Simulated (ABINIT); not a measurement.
Runs of ABINIT 10.8.3 (patched build) on Cu3N. The structure is cubic, space group Pm-3m (No. 221). Conventional cell: a = 3.820 Å, b = 3.820 Å, c = 3.820 Å, α = 90.00°, β = 90.00°, γ = 90.00°. Around Cu (site symmetry 4/mmm) lie 2 N at 1.91 Å. N (site symmetry m-3m) is surrounded by 6 Cu at 1.91 Å. The cell was built by a generator and needn't be a form met in nature.

```tsv
task	level	potentials or basis	cell	cell freedom (optcell)	cutoff smearing ecutsm (Ha)	optimiser (ionmov)	force stop (Ha/bohr)	gap on the mesh (eV)	pressure (GPa)	relaxed volume (Å³/atom)
relaxation of cell and atoms	LDA	PseudoDojo NC SR LDA v0.4.1 standard	relaxed	2	0.5	2	0.0005	none	-0.1	(a)
single point	PBEsol	PseudoDojo NC SR PBEsol v0.4.1 standard	cell relaxed	-	-	-	-	none	0.0	-
single point	LDA	PseudoDojo NC SR LDA v0.4.1 standard	cell relaxed	-	-	-	-	none	-0.1	-
relaxation of cell and atoms	PBEsol	PseudoDojo NC SR PBEsol v0.4.1 standard	relaxed	2	0.5	2	0.0005	none	0.0	13.35
```

Alike in all rows: no spin polarisation; k mesh 8 × 8 × 8; cutoff (eV) 1252; smearing fermi-dirac 0.05 eV.

Estimate the missing entries.

(a) 12.91.

Caveats: the run has no spin polarisation.

A gap of «none» marks a metal or a gap under the smearing width.

Runs at the PBE level aren't shown here.

Wall times with 4 atoms in the input: PBEsol single point, 6.1 min; LDA single point, 6.1 min; LDA cell relaxation, 23 min; PBEsol cell relaxation, 24 min. They ran on one thread of AMD EPYC 7R43 (Zen 3) or Intel Xeon Platinum 8375C (Ice Lake). Launch command: `abinit run.abi > log 2>&1`. Each time covers all that its run computed. The hosts were shared with other jobs.
